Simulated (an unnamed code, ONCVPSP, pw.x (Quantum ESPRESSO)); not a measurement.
## pw.x on bcc Au: one setting changed

Potential: optimised norm-conserving Vanderbilt (ONCV), ONCVPSP 4.0.1, PBE; core [Kr] 4d10 4f14 5s2, reference 5p6 5d10 6s1; waves: 6s: rc 2.55 bohr, ncon 5, nbas 9, qcut 2.4 1/bohr, 2 projectors, debl 1.6 Ha; 5p: rc 1.40 bohr, ncon 4, nbas 7, qcut 9.5 1/bohr, 2 projectors, debl 1.1 Ha; 5d: rc 1.40 bohr, ncon 4, nbas 9, qcut 12 1/bohr, local; local part: the d channel; core correction: Teter function, fcfact 5.25, rcfact 1. In the p channel the program set the typed energies aside and used -2.197, 0.250 Ha.

The reference run (k-mesh 14³, cutoffs 105/420 Ry, Fermi–Dirac 0.01 Ry, mixing_beta 0.4, conv_thr 1e-9, no spin) gives -0.85 GPa at 18.006 Å³/atom, where all-electron LAPW gives 0.07 GPa. This run, with its own iteration cap, changes degauss to 0.02.

```
&control
  calculation='scf', prefix='x', pseudo_dir='./', outdir='./tmp', tstress=.true., disk_io='none'
/
&system
  ibrav=0, nat=1, ntyp=1, ecutwfc=105, ecutrho=420, nbnd=17,
  occupations='smearing', smearing='fd', degauss=0.02
/
&electrons
  conv_thr=1e-09, mixing_beta=0.4, electron_maxstep=70
/
ATOMIC_SPECIES
Au 1.0 Au.UPF
CELL_PARAMETERS angstrom
  -1.65114704 1.65114704 1.65114704
  1.65114704 -1.65114704 1.65114704
  1.65114704 1.65114704 -1.65114704
ATOMIC_POSITIONS crystal
Au 0.0000 0.0000 0.0000
K_POINTS automatic
14 14 14 0 0 0
```

```bash
pw.x < Au.scf.in > Au.scf.out
```

Task: How does the run end?

Result: It converges in 9 iterations; the free energy moves by -28.0 meV/atom and the pressure by +0.28 GPa. In a metal, with Fermi–Dirac smearing, F lies below its zero-width value by a term in the square of the width.

```
Message from routine setup:
     using ibrav=0 with symmetry is DISCOURAGED, use correct ibrav instead
     lattice parameter (alat)  =       5.4044  a.u.
     unit-cell volume          =     121.5105 (a.u.)^3
     number of electrons       =        17.00
     number of Kohn-Sham states=           17
     kinetic-energy cutoff     =     105.0000  Ry
     charge density cutoff     =     420.0000  Ry
     scf convergence threshold =      1.0E-09
     Exchange-correlation= PBE
     number of k points=   104  Fermi-Dirac smearing, width (Ry)=  0.0200
     iteration #  1     ecut=   105.00 Ry     beta= 0.40
     total energy              =    -212.02918223 Ry
     estimated scf accuracy    <       0.06456225 Ry
     iteration #  2     ecut=   105.00 Ry     beta= 0.40
     total energy              =    -212.04015227 Ry
     estimated scf accuracy    <       0.00155807 Ry
     iteration #  3     ecut=   105.00 Ry     beta= 0.40
     total energy              =    -212.04012821 Ry
     estimated scf accuracy    <       0.00053348 Ry
     iteration #  4     ecut=   105.00 Ry     beta= 0.40
     total energy              =    -212.04015455 Ry
     estimated scf accuracy    <       0.00000924 Ry
     iteration #  5     ecut=   105.00 Ry     beta= 0.40
     total energy              =    -212.04015411 Ry
     estimated scf accuracy    <       0.00000210 Ry
     iteration #  6     ecut=   105.00 Ry     beta= 0.40
     total energy              =    -212.04015451 Ry
     estimated scf accuracy    <       0.00000043 Ry
     iteration #  7     ecut=   105.00 Ry     beta= 0.40
     total energy              =    -212.04015457 Ry
     estimated scf accuracy    <          9.2E-09 Ry
     iteration #  8     ecut=   105.00 Ry     beta= 0.40
     total energy              =    -212.04015457 Ry
     estimated scf accuracy    <          2.0E-09 Ry
     iteration #  9     ecut=   105.00 Ry     beta= 0.40
     the Fermi energy is    18.4122 ev
!    total energy              =    -212.04015457 Ry
     estimated scf accuracy    <          1.2E-11 Ry
     smearing contrib. (-TS)   =      -0.00536093 Ry
     The total energy is F=E-TS. E is the sum of the following terms:
     one-electron contribution =     -49.57852640 Ry
     hartree contribution      =      36.55812211 Ry
     xc contribution           =     -30.47820964 Ry
     ewald contribution        =    -168.53617971 Ry
     convergence has been achieved in   9 iterations
          total   stress  (Ry/bohr**3)                   (kbar)     P=       -5.63
     Message from routine punch:
     Nothing written, as per user request (disk_io='none')
```

The run took about 24 s on one core of a shared host (Intel(R) Xeon(R) 6975P-C, 192 threads, 378 GiB, load 56).

The version of Quantum ESPRESSO was 7.5.
